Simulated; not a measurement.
Two states of Ba2MnMoO6

```
Ba Mn Mo O
1.0
     0.23922    3.96408    3.99883
     4.09010    0.03986    4.19818
     4.05696    4.13030    0.07300
Ba Mn Mo O
2 1 1 6
Direct
  0.25701 0.24327 0.24942
  0.74835 0.74475 0.75015
  0.99334 0.01143 0.99967
  0.49941 0.50124 0.49274
  0.72656 0.27324 0.26729
  0.27509 0.72744 0.26842
  0.27151 0.72674 0.72748
  0.72210 0.27330 0.73202
  0.28298 0.26499 0.72330
  0.71990 0.72229 0.28575
```

Method: PBE, with U_eff = 6.55 eV on Mn d, U_eff = 2.86 eV on Mo d (all-electron-ortho-atomic projectors); PAW, plane waves to 420 eV, 4×4×4 (shifted by 0.5, 0.5, 0 steps) mesh, fermi-dirac occupations (width 0.1 eV), atoms fixed.

State A: Mn3 up (collinear spin). State B: no moments (no spin polarisation).

Question: Compare the two self-consistent states.

Answer: State A is lower by 453.8 meV an atom at zero smearing; in free energy at this smearing B lies +448.7 meV an atom from A.

```
state  free energy (meV/atom)  largest moment in a small sphere (μB)  net moment (μB/cell)  gap on mesh (eV)  pressure (GPa)  largest force (eV/Å)
    A                     0.0                                   4.18                  5.00              2.04            25.6                  4.68
    B                   448.7                                   0.00                  0.00             metal            18.9                  5.53
```

Origin: a cell with a point defect, so it need not be a known compound. Caveats: an odd or shifted mesh can miss the band edges, so this level's true gap may be smaller; atoms or cell far from equilibrium; odd electron count without spin polarisation, so a magnetic state may lie lower; the k mesh is coarse if the cell is a metal.

Run times: of two timed runs behind this (inputs of 10 atoms), the shorter took 76 s of wall time and the longer 77 s, on 2 threads (processor not recorded). The program was a development build.
